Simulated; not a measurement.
Computed with an electronic-structure code, DFT PBE, scalar-relativistic, plane waves, PAW. Settings: cutoff 420 eV, Γ-centred meshes spaced at most about 0.3 Å⁻¹, and about 0.25 Å⁻¹ or finer for metals (2π included), Gaussian smearing. No spin polarisation.

Formation energies are uncorrected and refer to the elements' standard structures at the same level.

All energies are static (0 K, no zero-point motion). Larger cells and other orderings weren't all tried, so the list isn't exhaustive. The reference form of As is held partly by dispersion forces, which this level lacks.

A search for ScAs4 gave 4 distinct relaxed structures. Coordination counts As atoms around Sc (those within 1.25 times the shortest such distance or 1.15 times the sum of covalent radii, 1.27 where that leaves under three). Cells relaxed within their symmetry can be saddle points.

**Question.** What is the best candidate for ScAs4?

**Answer.** The one with space group I4/m (No. 87), reached from: VAu4 type (I4/m). It has a = 7.411 Å, c = 3.649 Å, 20.0 Å³/atom, no gap on the mesh. Sc is surrounded by 12 As at 3.01–3.08 Å and 2 Sc at 3.65 Å; As is surrounded by 2 As at 2.52 Å and 3 Sc at 3.01–3.08 Å. Its energy over the elements is −0.33 eV/atom. It lies below the elements, which doesn't yet make it stable against other compounds or structures. An observed structure of this formula, if there is one, may be missing.

```cif
data_structure
_symmetry_space_group_name_H-M 'I4/m'
_symmetry_Int_Tables_number 87
_cell_length_a 7.4109
_cell_length_b 7.4109
_cell_length_c 3.6487
_cell_angle_alpha 90.000
_cell_angle_beta 90.000
_cell_angle_gamma 90.000
_cell_volume 200.39
loop_
_atom_site_label
_atom_site_type_symbol
_atom_site_symmetry_multiplicity
_atom_site_Wyckoff_symbol
_atom_site_fract_x
_atom_site_fract_y
_atom_site_fract_z
_atom_site_occupancy
Sc1 Sc 2 a 0.00000 0.00000 0.00000 1
As1 As 8 h 0.19801 0.35537 0.00000 1
```

**Question.** How much higher is the Cmmm structure with 21.6 Å³/atom and coordination Sc 8 (reached from: random cell)?

**Answer.** 116 meV/atom. It has no gap on its mesh. It holds As–As nets (shortest 2.43 Å).

**Question.** How much higher is the P6/mmm structure with 27.6 Å³/atom and coordination Sc 8 (reached from: random cell)?

**Answer.** 0.47 eV/atom. It has no gap on its mesh.
